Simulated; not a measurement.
Input

```yaml
crystal:
  lattice:
    - [-1.5285783692, 1.5285783692, 1.5285783692]
    - [1.5285783692, -1.5285783692, 1.5285783692]
    - [1.5285783692, 1.5285783692, -1.5285783692]
  atoms:
    - { symbol: Cu, position: [0.0, 0.0, 0.0] }
hamiltonian:
  xc: blyp
  pseudopotentials:
    kind: paw
    paw:
      Cu: "pseudopotentials/Cu.paw"
basis:
  ecutwfc: 420
  fft_grid_basis: typed
kpoints:
  mp_grid: { grid: [17, 17, 17], shift: [0, 0, 0] }
magnetization:
  spin_polarized: false
scf:
  occupations: { method: fermi_dirac, width: 0.1 }
  lower_state_search: "off"
output:
  stress: true
```

and its output:

```
Engine: dft, x86_64-unknown-linux-gnu
Pseudopotentials: kind: paw
Pseudopotential: Cu, paw, valence charge 19, recommended cutoff 420 eV (normal) 
Functional definition: BLYP
  parameter beta = 0.0042
  parameter a = 0.04918
  parameter b = 0.132
  parameter c = 0.2533
  parameter d = 0.349
  exchange = b88_x(beta = beta)
  correlation = lyp_c(a = a, b = b, c = c, d = d)
Crystal: 1 atoms, lattice volume = 14.286 Å³
Basis set: ecut = 420 eV, 321 PW (Γ), exchange–correlation on 36×36×36 points (8 copies of the dense FFT grid, shifted against one another)
Bands: 14, of which v1, the nominal top of the filled ones, is band 10 counted from 1 (9 counted from 0)
Symmetry: 48 space group operations
Space group: Im-3m (ITA 229), of the structure as read, at distance tolerance 2.4e-5 Å
k-points: 165 of 4913
Non-local potential: Cu, projectors of the file, l = 0: 3, l = 1: 2, l = 2: 3, l = 3: 1
PAW form: soft (Blöchl's): semilocal exchange-correlation on the pseudo side does not see the compensation charge
PAW frozen core: Cu, regenerated for the run's functional, and the local potential with it (the file was generated under x = pbe(κ = 0.804, μ = 0.2195149727645171), c = pbe(β = 0.06672455060314922))
PAW one-centre angular grid: Cu, 590 points (default); XC on 64 Gauss nodes
Initial density: superposition of atomic densities (neutral atoms: chi_scale 0, normalization atom), corrected by the library's trained network
Initial wavefunctions: pseudopotential atomic-orbital guess
Functional: x = b88, c = lyp
SCF iter   1: F=—  HF=-6634.107638 eV  |F-HF|=—  |Δ(HF+E_count)|=         —  Δρ=1.49e-2  dr2=2.50e-2  ethr=1.77e-3  ⟨swp⟩=5.5  Hψ=11489  notcnv=0
SCF iter   2: F=—  HF=-6634.104198 eV  |F-HF|=—  |Δ(HF+E_count)|=   3.44e-3  Δρ=3.16e-3  dr2=1.17e-3  ethr=1.32e-4  ⟨swp⟩=1.6  Hψ=3801  notcnv=0  defer=5
SCF iter   3: F=—  HF=-6634.104343 eV  |F-HF|=—  |Δ(HF+E_count)|=   1.45e-4  Δρ=1.69e-3  dr2=3.48e-4  ethr=6.14e-6  ⟨swp⟩=2.1  Hψ=3716  notcnv=0  defer=6
SCF iter   4: F=—  HF=-6634.104358 eV  |F-HF|=—  |Δ(HF+E_count)|=   1.47e-5  Δρ=1.82e-4  dr2=2.12e-6  ethr=1.83e-6  ⟨swp⟩=2.0  Hψ=3150  notcnv=0  defer=5
SCF iter   5: F=—  HF=-6634.104362 eV  |F-HF|=—  |Δ(HF+E_count)|=   3.91e-6  Δρ=9.58e-6  dr2=4.12e-9  ethr=1.12e-8  ⟨swp⟩=2.1  Hψ=3101  notcnv=0  defer=5
SCF iter   6: F=-6634.104362 eV  HF=-6634.104362 eV  |F-HF|=2.88e-10  |Δ(HF+E_count)|=   1.89e-8  Δρ=1.10e-6  dr2=5.16e-11  ethr=2.17e-11  ⟨swp⟩=2.2  Hψ=7307  notcnv=0
SCF 1 converged in 6 iterations: F = -6634.104362 eV  dr2 = 5.16e-11
SCF converged after 6 iterations
Free energy (F): -6634.104362 eV
Harris-Foulkes:  -6634.104362 eV  (|F-HF|=2.88e-10)
Internal energy: -6634.094561 eV  (E = F + TS)
E sigma→0 (E₀):  -6634.099461 eV
Entropy (-TS):   -0.009801 eV (-9.801 meV/atom)
Fermi energy:    13.501317 eV
--- Per-component energies (eV) ---
  E_band       = -412.772323
  E_kinetic    = 299.128012
  E_local      = -4393.852388  (includes V_loc(G=0)·N_el)
  E_nonlocal   = 387.517298
  E_hartree    = 1931.409278
  E_xc         = -87.037732
  E_vxc        = -111.865863  (∫ρ·V_xc dr)
  E_paw        = -1677.253256  (= ΣΔE_a)
  E_vpaw       = -456.518244  (= ΣTr[D̂ρ^β])
  E_aug_tail   = 0.000220  (compensation charges beyond the density's cutoff)
  E_ewald      = -3094.006462
  E_core_change = 0.000469  (= ΣΔE_core)
  E_smearing   = -0.009801  (= −TS)
  E_closure    = 0.000000  (closes the sum)
  Σ components = -6634.104362   (vs F -6634.104362, Δ=0.00e0)
--- Stress (GPa, compression-positive) ---
       -9.497745       0.000000       0.000000
       -0.000000      -9.497745      -0.000000
        0.000000       0.000000      -9.497745
  P = ⅓ Tr σ = -9.4977 GPa (-94.977 kbar)
```

Time and hardware: the BLYP equation of state behind this took 1.6 s on 2 threads (processor not recorded). The program was a development build.
